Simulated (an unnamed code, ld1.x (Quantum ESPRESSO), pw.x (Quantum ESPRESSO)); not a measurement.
From atom to crystal: TM potential for lanthanum (La)

* Element: La
* Generator: ld1.x (Quantum ESPRESSO) 7.5
* Type: norm-conserving Troullier–Martins (Kleinman–Bylander form)
* Functional: PBE
* Relativity: scalar-relativistic
* Frozen core: [Xe]
* Valence charge: 3
* Reference configuration: 4f0 5d1 6s1 6p1
* Partial waves: 6p (bound): rc 4.10 bohr; 5d (bound): rc 3.05 bohr; 4f (bound, empty): rc 1.85 bohr; 6s (bound): rc 3.40 bohr
* Local potential: the s channel
* Core correction: none

Crystal test: sc La in pw.x 7.5, no spin, 10³ k-points, Fermi–Dirac smearing 0.01 Ry, cutoffs 35/140 Ry. The reference is all-electron LAPW (unnamed code) with the same functional, mesh and smearing; V0 and B0 come from Birch–Murnaghan fits to the pressures at five volumes. Errors are pseudo minus all-electron; Δ is the rms difference of the E(V) curves that follow from these fits, minima aligned, over ±6 % about the mean V0. Mesh and smearing are coarse, so the numbers serve the comparison and aren't converged zero-temperature values; the lattice is a test structure that the element need not adopt.

| V (Å³/atom) | P all-electron (GPa) | P pseudo (GPa) |
| --- | --- | --- |
| 35.159 | 1.20 | 5.24 |
| 36.084 | 0.55 | 4.39 |
| 37.009 | -0.04 | 3.62 |
| 37.934 | -0.56 | 2.91 |
| 38.859 | -1.03 | 2.27 |

All-electron: a0 = 3.331 Å (V0 = 36.94 Å³/atom), B0 = 22.3 GPa.

Pseudopotential: mean pressure error (GPa): +3.66. The pressure does not cross zero within the volumes sampled, so no fit is given. The largest radius (4.10 bohr) exceeds half the bond length (3.15 bohr), so the spheres overlap, which is one possible source of error among others. This is a poor potential for the solid.

At the middle volume, how do free energy and pressure move when the wave cutoff is lowered (ecutrho kept at four times it)?

| cutoff (Ry) | shift of F (meV/atom) | shift of P (GPa) |
| --- | --- | --- |
| 16 | +8.4 | +0.13 |
| 21 | +6.4 | +0.14 |
| 28 | +3.7 | +0.10 |

Input at the middle volume:

```
&control
  calculation='scf', prefix='x', pseudo_dir='./', outdir='./tmp', tstress=.true., disk_io='none'
/
&system
  ibrav=0, nat=1, ntyp=1, ecutwfc=35, ecutrho=140, nbnd=8,
  occupations='smearing', smearing='fd', degauss=0.01
/
&electrons
  conv_thr=1e-09, mixing_beta=0.4, electron_maxstep=70
/
ATOMIC_SPECIES
La 1.0 La.UPF
CELL_PARAMETERS angstrom
  3.33249201 0.00000000 0.00000000
  0.00000000 3.33249201 0.00000000
  0.00000000 0.00000000 3.33249201
ATOMIC_POSITIONS crystal
La 0.0000 0.0000 0.0000
K_POINTS automatic
10 10 10 0 0 0
```

```bash
pw.x < La.scf.in > La.scf.out
```

Lines of the output:

```
Message from routine setup:
     using ibrav=0 with symmetry is DISCOURAGED, use correct ibrav instead
     lattice parameter (alat)  =       6.2975  a.u.
     unit-cell volume          =     249.7491 (a.u.)^3
     number of electrons       =         3.00
     number of Kohn-Sham states=            8
     kinetic-energy cutoff     =      35.0000  Ry
     charge density cutoff     =     140.0000  Ry
     scf convergence threshold =      1.0E-09
     Exchange-correlation= PBE
     number of k points=    56  Fermi-Dirac smearing, width (Ry)=  0.0100
     iteration #  1     ecut=    35.00 Ry     beta= 0.40
     total energy              =      -2.84481726 Ry
     estimated scf accuracy    <       0.00208249 Ry
     iteration #  2     ecut=    35.00 Ry     beta= 0.40
     total energy              =      -2.84488315 Ry
     estimated scf accuracy    <       0.00062485 Ry
     iteration #  3     ecut=    35.00 Ry     beta= 0.40
     total energy              =      -2.84494133 Ry
     estimated scf accuracy    <       0.00000656 Ry
     iteration #  4     ecut=    35.00 Ry     beta= 0.40
     c_bands:  1 eigenvalues not converged
     total energy              =      -2.84494741 Ry
     estimated scf accuracy    <       0.00000144 Ry
     iteration #  5     ecut=    35.00 Ry     beta= 0.40
     total energy              =      -2.84494783 Ry
     estimated scf accuracy    <       0.00000025 Ry
     iteration #  6     ecut=    35.00 Ry     beta= 0.40
     the Fermi energy is     4.7555 ev
!    total energy              =      -2.84494790 Ry
     estimated scf accuracy    <          8.2E-10 Ry
     smearing contrib. (-TS)   =      -0.00815988 Ry
     The total energy is F=E-TS. E is the sum of the following terms:
     one-electron contribution =       2.46961125 Ry
     hartree contribution      =       0.01040361 Ry
     xc contribution           =      -1.26190983 Ry
     ewald contribution        =      -4.05489304 Ry
     convergence has been achieved in   6 iterations
          total   stress  (Ry/bohr**3)                   (kbar)     P=       36.16
     Message from routine punch:
     Nothing written, as per user request (disk_io='none')
```

The run at the middle volume (56 k-points, 6 iterations) took about 3.1 s on one core of a shared host (Neoverse-V2, 192 threads, 742 GiB, load 122).
